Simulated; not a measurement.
## Polymorphs of Al₅BN₆

All numbers below come from an electronic-structure code, DFT PBE, scalar-relativistic, plane waves, PAW. All cells share a 420 eV cutoff and Γ-centred k meshes spaced at most about 0.3 Å⁻¹ (2π included). No spin polarisation.

Formation energies are uncorrected and refer to the elements' standard structures at the same level (N₂ as a molecule).

Temperature and zero-point effects are left out. The comparison covers the computed candidates alone. Weakly bound directions are ill-defined at this level, which has no dispersion term (P-6m2 at 18.4 Å³/atom), and this can change margins and order among such cells. Kohn–Sham gaps at this level usually fall short of measured ones.

Invented guesses were relaxed alike, and ends that match in structure were merged. ΔE counts from the first row. Coordination counts B or N atoms around Al (for each partner element, those within 1.25 times its shortest distance or 1.15 times the sum of covalent radii, where it is the nearest in units of that sum or under 1.3; a plus sign parts groups by distance over the sum of covalent radii; a slash parts the counts of unlike sites). The ends were matched against large subsets of the Crystallography Open Database and the Materials Project, so a missing match doesn't prove that a structure is unreported.

| # | reached from | type and space group | atoms | Å³/atom | coordination | ΔE (meV/atom) | gap on mesh (eV) | in databases |
| --- | --- | --- | --- | --- | --- | --- | --- | --- |
| 1 | B/Al ordered on a cell of BN | P-6m2 (No. 187) | 12 | 9.5 | Al 3+2/5 | 0 | 2.49 | no match |
| 2 | Al and B ordered on rock salt sites | P4/mmm (No. 123) | 12 | 8.0 | Al 6 | 99 | 2.49 | no match |
| 3 | Al and B ordered on rock salt sites | P-3m1 (No. 164) | 12 | 7.9 | Al 6 | 100 | 2.75 | no match |
| 4 | Al and B ordered on rock salt sites | Pmmm (No. 47) | 12 | 8.0 | Al 6 | 104 | 2.16 | no match |
| 5 | B/Al ordered on a cell of BN | P-6m2 (No. 187) | 12 | 18.4 | Al 3 | 285 | 1.62 | no match |

The lowest: Space group P-6m2 (No. 187), hexagonal, a = 3.239 Å, c = 12.499 Å. Around Al on a site of symmetry 3m lie 4 N at 1.87–1.94 Å and 1 N at 2.16 Å; around Al on a site of symmetry -6m2 lie 3 N at 1.87 Å and 2 N at 2.15 Å; around Al on a second site of symmetry 3m lie 3 N at 1.87 Å and 2 N at 2.14–2.18 Å; around B lie 5 N at 1.87–1.93 Å; N on a site of symmetry -6m2 is surrounded by 3 B at 1.87 Å and 2 Al at 1.94 Å; 3 more sites not described. Its energy over the elements is −0.907 eV/atom. A negative formation energy is needed for stability but isn't enough: competing phases decide. An observed structure of this formula, if there is one, may be missing.

```xyz
12
Lattice="3.2388 0.0000 0.0000 -1.6194 2.8049 0.0000 0.0000 0.0000 12.4992" Properties=species:S:1:pos:R:3 pbc="T T T"
Al    0.0000    1.8699   10.5594
Al    0.0000    1.8699    1.9399
Al    0.0000    1.8699    6.2496
Al    1.6194    0.9350    4.1074
Al    1.6194    0.9350    8.3919
B     1.6194    0.9350    0.0000
N     0.0000    1.8699    0.0000
N     0.0000    1.8699    4.1045
N     0.0000    1.8699    8.3948
N     1.6194    0.9350   10.5722
N     1.6194    0.9350    1.9270
N     1.6194    0.9350    6.2496
```

The second: Space group P4/mmm (No. 123), tetragonal, a = 2.853 Å, c = 11.838 Å. Al on a site of symmetry 4mm is surrounded by 1 N at 1.83 Å and 5 N at 2.02–2.04 Å; around Al on a second site of symmetry 4mm lie 6 N at 2.02–2.08 Å; B is surrounded by 2 N at 1.78 Å and 4 N at 2.02 Å; N on a site of symmetry 4/mmm is surrounded by 2 Al at 1.83 Å and 4 B at 2.02 Å; 4 more sites not described. Counting B or N atoms around Al, the first has Al 3+2/5 and the second has Al 6. Cells relaxed within their symmetry can be saddle points.

```
Al B N
1.0
     2.85279    0.00000    0.00000
     0.00000    2.85279    0.00000
     0.00000    0.00000   11.83844
Al B N
5 1 6
Cartesian
  0.0000 0.0000 10.0097
  0.0000 0.0000 1.8287
  1.4264 1.4264 3.8652
  0.0000 0.0000 5.9192
  1.4264 1.4264 7.9733
  1.4264 1.4264 0.0000
  0.0000 0.0000 0.0000
  1.4264 1.4264 1.7839
  0.0000 0.0000 3.8729
  1.4264 1.4264 5.9192
  0.0000 0.0000 7.9656
  1.4264 1.4264 10.0546
```

Some types were kept out of the candidates beforehand, so the set may lack a known form.
